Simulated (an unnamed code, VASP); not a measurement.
# Cross-check of Co4H between VASP and the unnamed code, part 2 of 2

Wanted: the spread between two codes on one cell, functional and k mesh. Of the first pair: The structure shown is the start of the unnamed-code relaxation below; VASP solves that cell, so the two are compared at the walk's first step.

VASP 6.6.1 and the unnamed code.

So far. Step 5 (unnamed code: relaxation, PBE): This is the run of step 2 again, met here at its other cell.

### 6. VASP: single point, PBE, relaxed atoms in a fixed cell, pair 2

Level of this step: PBE, spin-polarised from a ferromagnetic start; plane waves and PAW (Co, H) (VASP).

The same cell, functional, mesh and smearing now go to VASP, with its own data sets.

INCAR reads:

```
SYSTEM = Co4H
PREC = Accurate
ENCUT = 520
EDIFF = 1E-06
NELM = 200
ISMEAR = 0
SIGMA = 0.1
LREAL = .FALSE.
ALGO = Normal
GGA = PE
NBANDS = 31
ISPIN = 2
MAGMOM = 1.87 1.79 1.78 1.22 -0.01
LASPH = .TRUE.
LMAXMIX = 4
LORBIT = 11
LWAVE = .FALSE.
LCHARG = .FALSE.
ISIF = 2
LDIPOL = .TRUE.
IDIPOL = 3
DIPOL = 0.5 0.5 0.305
LVHAR = .TRUE.
GGA_COMPAT = .FALSE.
NELMDL = -8
KPAR = 4
```

POSCAR reads:

```
Co4H
1.0
    2.4925218832      0.0000000000      0.0000000000
    1.2462609416      2.1585872703      0.0000000000
    0.0000000000      0.0000000000     37.0919525573
Co H
4 1
Direct
    0.6666666667      0.6666666667      0.2015956573
    0.0000000000      0.0000000000      0.2560265897
    0.6666666667      0.6666666667      0.3109496535
    0.0000000000      0.0000000000      0.3649778035
    0.6666666667      0.6666666667      0.3896495348
```

KPOINTS reads:

```
Automatic mesh
0
Gamma
12 12 1
0 0 0
```

The projector-augmented-wave data sets are Co and H (PBE family, release 64).

The run is started by

```console
> mpirun -np 4 vasp_std
```

Numbers of over 12 decimals in the logs are rounded to 6 here.

What it wrote:

```text
[... set-up lines as in an earlier step ...]
 entering main loop
       N       E                     dE             d eps       ncg     rms          rms(c)
DAV:   1     0.253605342567E+03    0.25361E+03   -0.14800E+04  2364   0.105E+03
DAV:   2    -0.206850140877E+02   -0.27429E+03   -0.25676E+03  2461   0.263E+02
DAV:   3    -0.347642175637E+02   -0.14079E+02   -0.13737E+02  2750   0.858E+01
DAV:   4    -0.350083178411E+02   -0.24410E+00   -0.24329E+00  2790   0.126E+01
[...]
DAV:  50    -0.305516600767E+02   -0.32544E-05   -0.15908E-08  1673   0.757E-04    0.785E-04
DAV:  51    -0.305516618658E+02   -0.17891E-05   -0.51982E-09  1612   0.763E-04    0.584E-04
DAV:  52    -0.305516628419E+02   -0.97603E-06   -0.25186E-09  1633   0.356E-04
   1 F= -.30551663E+02 E0= -.30538291E+02  d E =-.267427E-01  mag=     6.5170
```

From OUTCAR (step 6):

```text
  Total       -0.8221595     -0.8221595     -0.7945387      0.0000000      0.0000000      0.0000000
  in kB       -6.6005235     -6.6005235     -6.3787763      0.0000000      0.0000000      0.0000000
  external PRESSURE =      -6.5266077 kB  Pullay stress =       0.0000000 kB

 POSITION                                       TOTAL-FORCE (eV/Angst)
 -----------------------------------------------------------------------------------
      2.49252      1.43906      7.47758        -0.000000     -0.000000      0.319224
      0.00000      0.00000      9.49653         0.000000      0.000000     -0.285878
      2.49252      1.43906     11.53373        -0.000000      0.000000     -0.005293
      0.00000      0.00000     13.53774         0.000000      0.000000     -0.018514
      2.49252      1.43906     14.45286         0.000000      0.000000     -0.009539
 -----------------------------------------------------------------------------------
    total drift:                                0.000000      0.000000      0.001110

  FREE ENERGIE OF THE ION-ELECTRON SYSTEM (eV)
  ---------------------------------------------------
  free  energy   TOTEN  =       -30.5516628419 eV

  energy  without entropy=      -30.5249201308  energy(sigma->0) =      -30.53829149

 magnetization (x)
# of ion       s       p       d       tot
------------------------------------------
    1       -0.005  -0.029   1.853   1.819
    2       -0.011  -0.046   1.784   1.727
    3       -0.009  -0.045   1.773   1.719
    4       -0.004  -0.015   1.328   1.309
    5       -0.017   0.001   0.000  -0.016
--------------------------------------------------
tot         -0.046  -0.133   6.738   6.558

[... 1 part as in an earlier step ...]

[... 2 further parts left out ...]
[key lines of the parts left out:]
E-fermi :  -1.5027
```

The run ends at a pressure of -0.65 GPa, with forces up to 0.32 eV/Å.

### 7. Side by side

What differs besides the data sets and the points named for the pairs above, as far as they apply: the data sets hold 69 valence electrons in the unnamed code (on its PAW soft_1 files) and 37 in VASP; site moments are counted in spheres of each program's own size. Total energies have different zeros and are not compared.

The two programs side by side:

```tsv
quantity	unnamed code	VASP	difference
total moment (μB)	6.57	6.52	+0.06
moment on Co1 (μB)	1.87	1.82	+0.05
moment on Co2 (μB)	1.79	1.73	+0.06
moment on Co3 (μB)	1.78	1.72	+0.06
moment on Co4 (μB)	1.22	1.31	-0.09
```

Forces (eV/Å; atoms numbered as in POSCAR):

```tsv
atom	unnamed code x, y, z	VASP x, y, z
Co1	0.000, 0.000, 0.294	0.000, 0.000, 0.319
Co2	0.000, 0.000, -0.296	0.000, 0.000, -0.286
Co3	0.000, 0.000, 0.001	0.000, 0.000, -0.005
Co4	0.000, 0.000, -0.001	0.000, 0.000, -0.019
H5	0.000, 0.000, 0.002	0.000, 0.000, -0.010
```

The forces differ by 8.9 meV/Å r.m.s., which is 8.1 % of the r.m.s. force of 0.111 eV/Å (both taken over all components). Where the cell holds vacuum, a pressure given here is an average over it and none of the material.

### 8. The unnamed code: relaxation, PBE

This run makes the geometry at which the two programs are then compared. This pair takes another composition, Co16H, with 17 atoms.

The structure compared here is the end of the unnamed-code relaxation.

input.yaml reads:

```yaml
crystal:
  lattice:
    - [4.9850478066, 0.0, 0.0]
    - [2.4925239033, 4.3171810118, 0.0]
    - [0.0, 0.0, 21.6011293949]
  atoms:
    - { symbol: Co, position: [0.833333, 0.333333, 0.346166], spin: 1.6 }
    - { symbol: Co, position: [0.333333, 0.333333, 0.346166], spin: 1.6 }
    - { symbol: Co, position: [0.833333, 0.833333, 0.346166], spin: 1.6 }
    - { symbol: Co, position: [0.333333, 0.833333, 0.346166], spin: 1.6 }
    - { symbol: Co, position: [0.0, 0.0, 0.439631], spin: 1.6 }
    - { symbol: Co, position: [0.5, 0.0, 0.439631], spin: 1.6 }
    - { symbol: Co, position: [0.0, 0.5, 0.439631], spin: 1.6 }
    - { symbol: Co, position: [0.5, 0.5, 0.439631], spin: 1.6 }
    - { symbol: Co, position: [0.833333, 0.333333, 0.533095], spin: 1.6 }
    - { symbol: Co, position: [0.333333, 0.333333, 0.533095], spin: 1.6 }
    - { symbol: Co, position: [0.833333, 0.833333, 0.533095], spin: 1.6 }
    - { symbol: Co, position: [0.333333, 0.833333, 0.533095], spin: 1.6 }
    - { symbol: Co, position: [0.0, 0.0, 0.62656], spin: 1.6 }
    - { symbol: Co, position: [0.5, 0.0, 0.62656], spin: 1.6 }
    - { symbol: Co, position: [0.0, 0.5, 0.62656], spin: 1.6 }
    - { symbol: Co, position: [0.5, 0.5, 0.62656], spin: 1.6 }
    - { symbol: H, position: [0.333333, 0.333333, 0.653834] }
  periodic: [true, true, false]
kpoints:
  mp_grid: { grid: [6, 6, 1] }
hamiltonian:
  xc: pbe
  pseudopotentials: { kind: paw, paw: { folder: soft_1 } }
scf:
  occupations: { method: gaussian, width: 0.1 }
output:
  forces: true
  eigenvalues: true
  populations: true
magnetization:
  spin_polarized: true
relax:
  adjacent_minimum: "off"
  f_tol: 0.003
  max_steps: 120
  constraints: [{ sites: [0, 1, 2, 3, 4, 5, 6, 7] }]
```

The run is started by

```console
> dft run input.yaml --threads 8 --pin off --max-ram 20480MiB --backend cpu --events-out ev --progress --plain --runs-dir out
```

What it wrote:

```text
[...]
° read free of the cell's end (the report's vacuum.weakly_bound_levels)
--- Relaxed structure (6 steps of the walk, 6 accepted, 0 SCFs on fresh bases) ---
  F+E_penalty+E_count = -82029.15805867 eV   max|allowed force component| = 3.110e-4 eV/Å
  cell:  # Å, volume = 798.2690 Å³
    - [4.985050, 0.0, 0.0]
    - [2.492525, 4.317180, 0.0]
    - [0.0, 0.0, 37.091953]
  atoms:
    - { symbol: Co, position: [0.833333, 0.333333, 0.201596] }
[...]
- { symbol: H, position: [0.333333, 0.333333, 0.390514] }
--- Löwdin populations: 17 sites ---
  site symbol       q [e]    m [muB]
     0     Co     16.7835     1.8276
     1     Co     16.7806     1.8372
     2     Co     16.7835     1.8276
     3     Co     16.7835     1.8276
     4     Co     16.7786     1.7687
     5     Co     16.7769     1.7677
     6     Co     16.7769     1.7677
     7     Co     16.7769     1.7677
[...]
13     Co     16.7185     1.6988
    14     Co     16.7185     1.6988
    15     Co     16.7185     1.6988
    16      H      1.2747    -0.0169
  spilling = 0.012805 (of n_electrons = 273.000000)
```

It took 8.8 min on 8 threads of Arm Neoverse N1, shared host; peak memory 5.4 GiB.

### 9. VASP: single point, PBE, relaxed atoms in a fixed cell, pair 3

The same cell, functional, mesh and smearing now go to VASP, with its own data sets.

INCAR reads:

```
SYSTEM = Co16H
PREC = Accurate
ENCUT = 520
EDIFF = 1E-06
NELM = 200
ISMEAR = 0
SIGMA = 0.1
LREAL = .FALSE.
ALGO = Normal
GGA = PE
NBANDS = 115
ISPIN = 2
MAGMOM = 1.82 1.84 1.82 1.82 1.77 1.77 1.77 1.77 1.76 1.79 1.76 1.76 1.85 1.55 1.55 1.55 -0.01
LASPH = .TRUE.
LMAXMIX = 4
LORBIT = 11
LWAVE = .FALSE.
LCHARG = .FALSE.
ISIF = 2
LDIPOL = .TRUE.
IDIPOL = 3
DIPOL = 0.5 0.5 0.29
LVHAR = .TRUE.
GGA_COMPAT = .FALSE.
NELMDL = -8
KPAR = 4
```

POSCAR reads:

```
Co16H
1.0
    4.9850495226      0.0000000000      0.0000000000
    2.4925247613      4.3171795257      0.0000000000
    0.0000000000      0.0000000000     37.0919525573
Co H
16 1
Direct
    0.8333333333      0.3333333333      0.2015956573
    0.3333333333      0.3333333333      0.2015956573
    0.8333333333      0.8333333333      0.2015956573
    0.3333333333      0.8333333333      0.2015956573
    1.0000000000      1.0000000000      0.2560265897
    0.5000000000      1.0000000000      0.2560265897
    1.0000000000      0.5000000000      0.2560265897
    0.5000000000      0.5000000000      0.2560265897
    0.8332399947      0.3335200104      0.3117445232
    0.3333333333      0.3333333333      0.3116362978
    0.8332399947      0.8332399947      0.3117445232
    0.3335200104      0.8332399947      0.3117445232
    1.0000000000      1.0000000000      0.3639845699
    0.5014867826      0.9970264348      0.3646560222
    0.9970264348      0.5014867826      0.3646560222
    0.5014867826      0.5014867826      0.3646560222
    0.3333333333      0.3333333333      0.3905142600
```

KPOINTS reads:

```
Automatic mesh
0
Gamma
6 6 1
0 0 0
```

The run is started by

```console
> mpirun -np 4 vasp_std
```

What it wrote:

```text
[banner, memory and clock lines left out]
running    4 mpi-ranks, on    1 nodes
[...]
|                                                                             |
|               ----> ADVICE to this user running VASP <----                  |
|                                                                             |
|     You have a (more or less) 'large supercell' and for larger cells it     |
|     might be more efficient to use real-space projection operators.         |
|     Therefore, try LREAL= Auto in the INCAR file.                           |
|     Mind: For very accurate calculation, you might also keep the            |
|     reciprocal projection scheme (i.e. LREAL=.FALSE.).                      |
|                                                                             |

 LDA part: xc-table for (Slater+PW92), standard interpolation
 POSCAR, INCAR and KPOINTS ok, starting setup
[...]
entering main loop
       N       E                     dE             d eps       ncg     rms          rms(c)
DAV:   1     0.105974328913E+04    0.10597E+04   -0.58038E+04  3220   0.114E+03
DAV:   2    -0.548187101374E+02   -0.11146E+04   -0.10333E+04  3279   0.282E+02
DAV:   3    -0.125517233831E+03   -0.70699E+02   -0.66553E+02  3518   0.105E+02
DAV:   4    -0.127126255826E+03   -0.16090E+01   -0.16023E+01  3624   0.182E+01
[...]
DAV:  59    -0.110740221776E+03   -0.19720E-05   -0.94791E-09  2075   0.101E-03    0.410E-04
DAV:  60    -0.110740223518E+03   -0.17415E-05   -0.11794E-08  2068   0.742E-04    0.273E-04
DAV:  61    -0.110740223893E+03   -0.37462E-06   -0.24657E-09  2059   0.699E-04
   1 F= -.11074022E+03 E0= -.11069798E+03  d E =-.844826E-01  mag=    27.1131
```

Hardware: 4 MPI ranks of AMD EPYC 7R43 (Zen 3), shared host.

Parts of OUTCAR (step 9):

```text
  Total       -5.8653484     -5.8653484     -4.1583288      0.0000000     -0.0000000      0.0000000
  in kB      -11.7721317    -11.7721317     -8.3460335      0.0000000     -0.0000000      0.0000000
  external PRESSURE =     -10.6300990 kB  Pullay stress =       0.0000000 kB

 POSITION                                       TOTAL-FORCE (eV/Angst)
 -----------------------------------------------------------------------------------
      4.98505      1.43906      7.47758         0.000000      0.001097      0.448212
      2.49252      1.43906      7.47758         0.000000     -0.000000      0.439220
      6.23131      3.59765      7.47758        -0.000950     -0.000548      0.448212
      3.73879      3.59765      7.47758         0.000950     -0.000548      0.448212
      0.00000      0.00000      9.49653         0.000000     -0.000000     -0.366610
      2.49252      0.00000      9.49653        -0.000000      0.017332     -0.428698
      1.24626      2.15859      9.49653         0.015010     -0.008666     -0.428698
      3.73879      2.15859      9.49653        -0.015010     -0.008666     -0.428698
      4.98505      1.43987     11.56321         0.000000     -0.000265     -0.001899
      2.49252      1.43906     11.55920         0.000000     -0.000000      0.003919
      6.23061      3.59725     11.56321         0.000229      0.000132     -0.001899
      3.73949      3.59725     11.56321        -0.000229      0.000132     -0.001899
      0.00000      0.00000     13.50090         0.000000     -0.000000     -0.033720
      4.98505      4.30434     13.52580         0.000000     -0.003068     -0.029959
[...]
-----------------------------------------------------------------------------------
    total drift:                                0.000001      0.000001      0.001227

  FREE ENERGIE OF THE ION-ELECTRON SYSTEM (eV)
  ---------------------------------------------------
  free  energy   TOTEN  =      -110.7402238926 eV

  energy  without entropy=     -110.6557413361  energy(sigma->0) =     -110.69798261

 magnetization (x)
# of ion       s       p       d       tot
------------------------------------------
    1       -0.010  -0.038   1.810   1.762
    2       -0.009  -0.040   1.821   1.772
    3       -0.010  -0.038   1.810   1.762
    4       -0.010  -0.038   1.810   1.762
    5       -0.012  -0.048   1.764   1.704
    6       -0.013  -0.048   1.765   1.703
    7       -0.013  -0.048   1.765   1.703
    8       -0.013  -0.048   1.765   1.703
    9       -0.012  -0.048   1.755   1.694
   10       -0.012  -0.051   1.788   1.725
   11       -0.012  -0.048   1.755   1.694
   12       -0.012  -0.048   1.755   1.694
   13       -0.011  -0.039   1.843   1.793
[...]
--------------------------------------------------
tot         -0.194  -0.678  28.253  27.381

[... 3 further parts left out ...]
[key lines of the parts left out:]
E-fermi :  -1.5299
```

The run ends at a pressure of -1.06 GPa, with forces up to 0.45 eV/Å.

### 10. Differences

What differs besides the data sets and the points named for the pairs above, as far as they apply: the data sets hold 273 valence electrons in the unnamed code (on its PAW soft_1 files) and 145 in VASP. Total energies have different zeros and are not compared.

Both answers:

```tsv
quantity	unnamed code	VASP	difference
total moment (μB)	27.39	27.11	+0.28
moment on Co13 (μB)	1.85	1.79	+0.06
moment on Co2 (μB)	1.84	1.77	+0.06
moment on Co3 (μB)	1.82	1.76	+0.06
moment on Co1 (μB)	1.82	1.76	+0.06
moment on Co4 (μB)	1.82	1.76	+0.06
moment on Co10 (μB)	1.79	1.73	+0.07
moment on Co5 (μB)	1.77	1.70	+0.06
moment on Co6 (μB)	1.77	1.70	+0.07
```

Forces on 10 of the 17 atoms, those with the largest forces and the largest differences (eV/Å; atoms numbered as in POSCAR):

```tsv
atom	unnamed code x, y, z	VASP x, y, z
Co1	0.000, 0.000, 0.425	0.000, 0.001, 0.448
Co2	0.000, 0.000, 0.415	0.000, 0.000, 0.439
Co3	0.000, 0.000, 0.425	-0.001, -0.001, 0.448
Co4	0.000, 0.000, 0.425	0.001, -0.001, 0.448
Co6	0.000, 0.018, -0.437	0.000, 0.017, -0.429
Co7	0.016, -0.009, -0.437	0.015, -0.009, -0.429
Co8	-0.016, -0.009, -0.437	-0.015, -0.009, -0.429
Co13	0.000, 0.000, 0.000	0.000, 0.000, -0.034
Co15	0.000, 0.000, 0.000	-0.003, 0.002, -0.030
Co16	0.000, 0.000, 0.000	0.003, 0.002, -0.030
```

The forces differ by 11 meV/Å r.m.s., which is 6.6 % of the r.m.s. force of 0.171 eV/Å (both taken over all components). Where the cell holds vacuum, a pressure given here is an average over it and none of the material.

### 11. Summary of results

```yaml
r_m_s_force_difference_single_point_pbe_start_cell_pair_1: 1.9 % of the r.m.s. force
r_m_s_force_difference_single_point_pbe_relaxed_atoms_in_a_fixed_cell_pair_2: 8.9 meV/Å
r_m_s_force_difference_single_point_pbe_relaxed_atoms_in_a_fixed_cell_pair_3: 11 meV/Å
```

**Reading.** The r.m.s. force difference is 11 meV/Å (single point, PBE, relaxed atoms in a fixed cell, pair 3), within the 12 meV/Å picked in this series as the mark of a large difference. The data sets hold unlike numbers of valence electrons (69 in the unnamed code and 37 in VASP and 273 in the unnamed code and 145 in VASP), so part of the differences may come from the potentials. 1 further pair of this series is not shown here. Such differences can come from data sets, numerical settings and the points named under the comparisons, not from the functional's error against experiment.

[Lines on the potential files, build, host, timing and source positions are cut from VASP's logs without a mark.]

[Logs are printed without paths, hosts, clocks, repeated set-up lines and the standing remarks that a program may print on its own settings, such as how far it seeks lower states.]

[Hosts, paths, dates, database ids (printed as entryN), source tags and the programs' standing remarks are cut or masked in the printed files.]

[VASP runs that did not converge can be left out without a line of their own.]
